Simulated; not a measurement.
Structure optimisation: rhodium, dhcp

Method: DFT, r2SCAN, plane waves (500 eV) with PAW, scalar-relativistic. (PAW data from PBE, frozen cores regenerated.)

k-point mesh 13×13×4, Fermi-Dirac smearing 0.1 eV, no spin polarisation. Cell and atoms relax.

Starting structure:

```yaml
crystal:
  lattice:
    - [2.6891940459, 0.0, 0.0]
    - [-1.3445970229, 2.3289103594, 0.0]
    - [0.0, 0.0, 8.7829077538]
  atoms:
    - { symbol: Rh, position: [0.0, 0.0, 0.0] }
    - { symbol: Rh, position: [0.0, 0.0, 0.5] }
    - { symbol: Rh, position: [0.3333333333, 0.6666666667, 0.25] }
    - { symbol: Rh, position: [0.6666666667, 0.3333333333, 0.75] }
hamiltonian:
  xc: r2scan
  pseudopotentials:
    kind: paw
    paw:
      Rh: "pseudopotentials/Rh.paw"
basis:
  ecutwfc: 500
  fft_grid_basis: typed
kpoints:
  mp_grid: { grid: [13, 13, 4], shift: [0, 0, 0] }
magnetization:
  spin_polarized: false
scf:
  occupations: { method: fermi_dirac, width: 0.1 }
relax:
  max_steps: 60
  f_tol: 0.01
  cell: {}
```

**Question.** What cell does the relaxation end in?

**Answer.** P6_3/mmc with a = 2.690 Å, c = 8.779 Å (c/a = 3.263); 13.76 Å³ per atom against 13.75 at the start (0.0 %).

**Question.** How much energy does the relaxation gain?

**Answer.** 0.0 meV per atom.

Path of the relaxation (the plane waves are chosen anew near the end, which can shift the energy a little):

| step | E − E(final) (meV/atom) | V (Å³/atom) | P (GPa) | max force (eV/Å) |
| --- | --- | --- | --- | --- |
| 0 | 0.01 | 13.752 | 0.13 | 0.000 |
| 1 | 0.01 | 13.764 | -0.12 | 0.000 |
| 2 | 0.00 | 13.758 | 0.00 | 0.000 |
| 3 | 0.00 | 13.758 | 0.00 | 0.000 |

Timing: the r2SCAN relaxation behind this (4 atoms in its input) took 56 s of wall time on one thread of Intel Xeon Platinum 8259CL (Skylake/Cascade Lake). The command was `dft run input.yaml --threads 1 --pin off --max-ram 3584MiB --backend cpu --events-out ev --progress --plain --runs-dir out`. The host was shared, and the program was a development build.
